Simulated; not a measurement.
# ZrC: changes ranked by their effect on the pressure

```xyz
2
Lattice="0.0000 2.3543 2.3543 2.3543 0.0000 2.3543 2.3543 2.3543 0.0000" Properties=species:S:1:pos:R:3 pbc="T T T"
Zr    0.0000    0.0000    0.0000
C     2.3543    2.3543    2.3543
```

Atoms are numbered in the order listed.

The cell was built from the rocksalt type and relaxed in the same program, and has space group Fm-3m; it needn't be a known or the stable phase.

The calculation used DFT, PBE, all-electron LAPW, scalar-relativistic.

Sampling and basis: a Γ-centred 14×14×14 k mesh, Fermi–Dirac smearing of 0.05 eV, basis error target 0.5 meV/atom, no spin polarisation.

In this reference run the pressure is 0.1 GPa (positive in compression). Each change below is made alone, on the same k mesh, with fractional coordinates held unless an atom is moved; x, y and z are the Cartesian axes.

**Question.** Order the changes by the shift of the pressure, most negative first.
A. functional r2scan
B. functional pbesol
C. no relativity
D. spin-orbit coupling on
E. functional lda
F. volume scaled by 1.03

**Answer.** E (-9.8 GPa), F (-6.2 GPa), B (-5.7 GPa), D (0.0 GPa), A (+0.4 GPa), C (+1.4 GPa).

Run times: 7 timed runs behind this (inputs of 2 atoms) needed 14 s to 2 min of wall time each (median 16 s), on one thread (processor not recorded). The program was a development build.
